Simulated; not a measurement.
Level of theory: DFT PBE, scalar-relativistic, plane waves, PAW. All cells share a 420 eV cutoff and Γ-centred k meshes spaced about 0.3 Å⁻¹ or finer (0.25 for metals, 2π included). No spin polarisation.

These are static total energies at zero pressure.

Compare these two cells of Bi2Pd3Br, each relaxed at this level.

A.

```
CELL_PARAMETERS angstrom
5.92826 0.00000 0.00000
-2.96413 5.13402 0.00000
0.00000 0.00000 4.60911
ATOMIC_POSITIONS crystal
Bi 0.33333 0.66667 0.00000
Bi 0.66667 0.33333 0.00000
Pd 0.50000 0.00000 0.50000
Pd 0.00000 0.50000 0.50000
Pd 0.50000 0.50000 0.50000
Br 0.00000 0.00000 0.50000
```

B.

```
CELL_PARAMETERS angstrom
3.70622 0.00000 0.00000
-1.85311 3.20968 0.00000
0.00000 0.00000 11.33294
ATOMIC_POSITIONS crystal
Bi 0.33333 0.66667 0.67534
Bi 0.66667 0.33333 0.32466
Pd 0.00000 0.00000 0.50000
Pd 0.33333 0.66667 0.16862
Pd 0.66667 0.33333 0.83138
Br 0.00000 0.00000 0.00000
```

Problem. Which would you expect to be lower, and how large is the difference?

Solution. B is lower, by 13 meV/atom. A has space group P6/mmm (No. 191), 23.4 Å³/atom and no gap on its mesh; B has space group P-3m1 (No. 164), 22.5 Å³/atom and no gap. The denser one is the lower, and pressure would at first widen the difference. In A, Bi has 6 Pd at 2.87 Å and 3 Bi at 3.42 Å; Pd has 4 Bi at 2.87 Å, 4 Pd at 2.96 Å and 2 Br at 2.96 Å; around Br lie 6 Pd at 2.96 Å. In B, Bi is surrounded by 6 Pd at 2.78–2.92 Å; around Pd on a site of symmetry -3m lie 6 Bi at 2.92 Å; around Br lie 6 Pd at 2.87 Å; 1 more site not described. Both come from trial cells of a structure search, whose lowest cell (Cm, 23.5 Å³/atom) lies 65 meV/atom below the lower of the two.

For metals, differences of a few meV/atom aren't resolved. These runs have no spin–orbit coupling, which can matter for Bi. Trial moments fell under 0.15 μB along the way in P6/mmm and P-3m1; another start might hold them. Cells relaxed within their symmetry can be saddle points. Some candidate types were left out of the draw beforehand, so a known form may be missing.

Wall time of the runs, where recorded: PBE single point (4 runs, 6 atoms), 28 to 45 s each on one thread; PBE cell relaxation (3 runs, 6 to 12 atoms), 2.3 to 13 min each on 1 to 4 threads. They ran on Intel Xeon at 2.5 GHz (Skylake/Cascade Lake). Launch command of the longest: `dft run input.yaml --threads 4 --pin off --max-ram 10240MiB --backend cpu --events-out ev --progress --plain --runs-dir out`. Each time covers all that its run computed. The hosts were shared, and the program was a development build.
